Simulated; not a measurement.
Level of theory: DFT PBE, scalar-relativistic, plane waves, PAW. The final run on the 8-atom cell used 420 eV, a Γ-centred 6×8×4 mesh, 0.10 eV smearing and no spin polarisation.

Formation energies are uncorrected and refer to the elements' standard structures at the same level.

Problem. Propose a candidate for a monoclinic metal with formula Zr4Ge3Ir, with a formation energy near −0.80 eV/atom and a density near 8.36 g/cm³, in a cell of 8 atoms.

Solution. Zr4Ge3Ir, space group Pm (No. 6). Around Zr on its first site lie 2 Ir at 2.76 Å, 4 Ge at 2.78–2.95 Å and 1 Ge at 3.15 Å; Zr on its second site has 1 Ir at 2.72 Å, 4 Ge at 2.82 Å, 1 Ir at 3.03 Å and 1 Ge at 3.08 Å; around Ge on its first site lie 2 Ge at 2.68 Å, 5 Zr at 2.79–2.82 Å and 2 Zr at 3.01–3.15 Å; Ir has 2 Ge at 2.61 Å, 5 Zr at 2.72–2.76 Å and 2 Zr at 2.99–3.03 Å; 4 more sites not described.

```
Zr Ge Ir
1.0
     5.43726    0.00000    0.00000
     0.00000    3.94540    0.00000
    -0.04251    0.00000    7.17424
Zr Ge Ir
4 3 1
Direct
  0.86794 0.50000 0.83210
  0.11812 0.00000 0.17299
  0.37389 0.00000 0.68125
  0.63296 0.50000 0.31113
  0.15613 0.50000 0.45248
  0.85010 0.00000 0.54962
  0.35298 0.50000 0.95728
  0.64788 0.00000 0.04314
```

* Volume per atom: 19.24 Å³
* Density: 8.36 g/cm³
* Energy over the elements: −0.80 eV/atom
* Gap on the 6×8×4 mesh of the 8-atom cell: 0 eV (a metal)

It was reached by relaxing an invented guess, and it needn't be the stable form of this composition. Other answers may fit too; this one was computed.

Spin–orbit coupling, which can matter for Ir, is left out. A later test with randomly moved atoms came back to the same energy, though modes that don't fit the test's cell weren't probed.

Wall times with 8 atoms in the input, where recorded: PBE single point, 30 s; PBE cell relaxation (2 runs), 29 s to 2 min each. They ran on one thread of AMD EPYC 9R45 (Zen 5). Launch command: `dft run input.yaml --threads 1 --pin off --max-ram 2560MiB --backend cpu --events-out ev --progress --plain --runs-dir out`. The times give a sense of scale, and aren't a controlled comparison. The hosts were shared, so the times are rough. The program was a development build.
